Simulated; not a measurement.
# 5 guesses for ErCl and where they end

These are results of DFT PBE, scalar-relativistic, plane waves, PAW, and for the lanthanide a 4f-in-core norm-conserving potential, not measurements. All cells share a 770 eV cutoff and Γ-centred k meshes spaced at most about 0.3 Å⁻¹ (about 0.25 or finer for metals, 2π included). No spin polarisation in the final relaxations.

Each guess was relaxed in cell and atoms at zero pressure, within the symmetry of its start. All energies are static (0 K, no zero-point motion). Coordination counts Cl atoms around Er (those within 1.25 times the shortest such distance or 1.15 times the sum of covalent radii, 1.27 where that leaves under three).

```tsv
guess	made from	start group	V start (Å³/atom)	end group	V end (Å³/atom)	coordination at the end	gap on mesh (eV)	E over the lowest end (meV/atom)
1	TlPt type	P6/mmm	23.1	P6/mmm	28.6	Er 6	0	496
2	NbRu type	Pm-3m	29.1	Pm-3m (caesium chloride)	20.6	Er 8	0	438
3	PrSb type	Fm-3m	29.9	Fm-3m (rock salt)	21.0	Er 6	0	342
4	SiGe type	F-43m	32.9	?	?	?	?	?
5	TiO type	P-6m2	29.4	P-6m2 (tungsten carbide)	22.3	Er 6	0	0
```

Guess 4 as it starts:

```
Er Cl
1.0
     0.00000    3.20311    3.20311
     3.20311    0.00000    3.20311
     3.20311    3.20311    0.00000
Er Cl
1 1
Direct
  0.75000 0.75000 0.75000
  0.00000 0.00000 0.00000
```

Question: Fill in the missing row: what does this guess relax into, and where does it rank?

Answer: It ends in the zinc blende type, space group F-43m (No. 216), with a = 6.144 Å, 29.0 Å³/atom and no gap. It lies 0.43 eV/atom over the lowest end, above guess 3 and within the noise of guess 2. Counting Cl atoms around Er, this end has Er 4 and the lowest (guess 5) has Er 6.

```
Er Cl
1.0
     0.00000    3.07178    3.07178
     3.07178    0.00000    3.07178
     3.07178    3.07178    0.00000
Er Cl
1 1
Direct
  0.75000 0.75000 0.75000
  0.00000 0.00000 0.00000
```

The zero of energy is the elements' standard structures at the same level (Cl₂ as a molecule); no fitted shifts are applied.

Question: Is the lowest end bound against the elements?

Answer: Yes: its formation energy is −1.26 eV/atom. It lies below the elements, which doesn't yet make it stable against other compounds or structures.

The k mesh leaves some 4 meV/atom of noise in the energy of each metallic cell. The zero gap of P-6m2 may come from the functional, which often closes small gaps, or the cell may be a true semimetal. Cells relaxed within their symmetry can be saddle points. A lower structure may well exist outside this small set. Some types were kept out of the candidates beforehand, so the set may lack a known form.

The lanthanide is trivalent by construction, without f bands, f moments or other valences. The reference runs of the other elements, and any phases without the lanthanide, used 420 eV, which shifts energies against them by under 10 meV/atom. The lanthanide's reference is the lowest of its hcp, dhcp and fcc cells.

Cost: 5 of the runs behind this (PBE cell relaxation; inputs of 2 to 6 atoms) needed 63 s to 3.4 min of wall time each (median 2.4 min), on one thread of Intel Xeon at 2.5 GHz (Skylake/Cascade Lake). Launch command: `dft run input.yaml --threads 1 --pin off --max-ram 2560MiB --backend cpu --events-out ev --progress --plain --runs-dir out`. The hosts were shared, and the program was a development build.
